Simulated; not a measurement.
## Two states of FeBrO

```xyz
6
Lattice="3.8889 -0.0037 -0.0016 -0.0033 3.4275 -0.0122 -0.0032 -0.0282 7.9000" Properties=species:S:1:pos:R:3 pbc="T T T"
Fe   -0.0007    1.6643    0.7143
Fe    1.8861    0.0618    7.1584
O     3.8660    3.3795    7.2042
O     1.9224    1.6518    0.6230
Br    0.0415    3.4089    2.4418
Br    1.8874    1.7349    5.6021
```

The numbers come from plane-wave PAW DFT: PBE, 420 eV, 5×5×3 (shifted by 0.5, 0.5, 0.5 steps) k points, fermi-dirac occupations (width 0.1 eV). Nothing was relaxed. The cell carries a charge of +1 e on a uniform background.

State A: Fe1 up, Fe2 up (collinear spin). State B: Fe1 up, Fe2 down (collinear spin).

Question: Which state is lower, and how do they differ?

Answer: State A is lower by 7.6 meV an atom at zero smearing; in free energy at this smearing B lies +5.2 meV an atom from A. So small a gap isn't resolved on this mesh where a state is a metal.

| state | free energy (meV/atom) | largest moment in a small sphere (μB) | net moment (μB/cell) | gap on mesh (eV) | pressure (GPa) | largest force (eV/Å) |
| --- | --- | --- | --- | --- | --- | --- |
| A | 0.0 | 3.01 | 6.41 | metal | n/a | 1.38 |
| B | 5.2 | 3.00 | 0.76 | metal | n/a | 1.84 |

Origin: a cell with some sites substituted, so it need not be a known compound. Caveats: semilocal functionals often miss the gap of such magnets; the k mesh is coarse if the cell is a metal; charged cell with a uniform background; atoms or cell far from equilibrium.

Time and hardware: of two timed runs behind this (inputs of 6 atoms), the shorter needed 34 s of wall time and the longer 49 s, on one thread (processor not recorded). The program was a development build.
